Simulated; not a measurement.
An input (plane waves, PAW) for BaHg (CsCl-type structure) that has something wrong with it:

```yaml
crystal:
  lattice:
    - [4.2063766515, 0.0, 0.0]
    - [0.0, 4.2063766515, 0.0]
    - [0.0, 0.0, 4.2063766515]
  atoms:
    - { symbol: Ba, position: [0.0, 0.0, 0.0] }
    - { symbol: Hg, position: [0.5, 0.5, 0.5] }
basis:
  ecutwfc: 420
  ecutrho_ratio: 4
kpoints:
  mp_grid: { grid: [8, 8, 8] }
hamiltonian:
  xc: pbe
scf:
  occupations: { method: gaussian, width: 0.05 }
  max_iter: 80
output:
  forces: true
  stress: true
magnetization:
  spin_polarized: [1, 2]
```

Launched as:
```sh
dft run input.yaml --threads 2 --pin off --max-ram 2662MiB --backend cpu --events-out ev --progress --plain --runs-dir out
```

Problem. What is wrong with it?

Solution. A value of the wrong type. Against the sound input: magnetization.spin_polarized: [1, 2] (the cap on iterations is only a precaution).

What the program printed:

```
Error: YAML parse error: error: line 23 column 19: expected string scalar
  --> <input>:23:19
   |
```

The input was refused before any iteration. Cost: 0.02 s on 2 threads of Arm Neoverse V2, with other jobs on the host, peak memory 0.022 GiB. The run before the change (PBE, 420 eV, 8×8×8 mesh) gave:

```tsv
run	P (GPa)	gap on the mesh (eV)	cell moment (μB)	largest force component (eV/Å)
sound	0.0	metal	–	0.000
```

The start was a prototype's sites filled with these elements, not a measured cell.
